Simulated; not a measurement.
**Ionic part of the dielectric constant of AgI, mode by mode**

Computed with DFT PBE, scalar-relativistic, plane waves, PAW. Plane waves to 420 eV; Γ-centred k mesh 4×4×4; fixed occupations. No spin polarisation. Phonons by linear response, acoustic sum rule imposed.

Space group Pa-3 (No. 205), cubic, a = 8.060 Å. Ag has 4 I at 2.89–2.91 Å; around I lie 4 Ag at 2.89–2.91 Å.

It was reached by relaxing an invented guess, and it needn't be the stable form of this composition. Spin–orbit coupling is left out, which matters for heavy elements. The run warned that its linear response isn't converged on this k mesh, so dielectric tensors, Born charges and infrared intensities are rough, and the frequencies may be too. Modes under 40 cm⁻¹ are poorly fixed.

The primitive cell has V = 523.53 Å³ and ε∞,zz = 6.021. Each polar mode adds Δε = (4.92064×10⁷/V)·S/ν² along z, with S its oscillator strength in e²/amu, ν in cm⁻¹ and V in Å³.

Question: From these modes, find each Δε and ε0,zz.
```json
{"ν (cm⁻¹)": "32.46", "S_zz (e²/amu)": "0.00404"}
{"ν (cm⁻¹)": "70.25", "S_zz (e²/amu)": "0.02203"}
{"ν (cm⁻¹)": "84.18", "S_zz (e²/amu)": "0.1048"}
{"ν (cm⁻¹)": "94.92", "S_zz (e²/amu)": "0.1028"}
{"ν (cm⁻¹)": "103.96", "S_zz (e²/amu)": "0.00536"}
```

Answer:
```json
{"ν (cm⁻¹)": "32.46", "Δε": "0.36"}
{"ν (cm⁻¹)": "70.25", "Δε": "0.42"}
{"ν (cm⁻¹)": "84.18", "Δε": "1.39"}
{"ν (cm⁻¹)": "94.92", "Δε": "1.07"}
{"ν (cm⁻¹)": "103.96", "Δε": "0.05"}
```

The sum is 3.29, so ε0,zz = 9.31; the run's tensor has 9.31.

Question: Where do the longitudinal modes lie for a wave vector along z?

Answer: At 33.07, 71.34, 88.40, 103.17, 109.46 cm⁻¹. The Lyddane–Sachs–Teller product Π(ν_LO/ν_TO)² = 1.55 agrees with ε0/ε∞ = 1.55.

Time and hardware: the PBE phonon run behind this took 34 min (wall time) on 4 threads of Arm Neoverse V1, with a peak memory of 7 GiB. Launch command: `dft run input.yaml --threads 4 --pin off --max-ram 8192MiB --backend cpu --events-out ev --progress --plain --runs-dir out`. The host was shared, so the time is rough. The program was a development build.
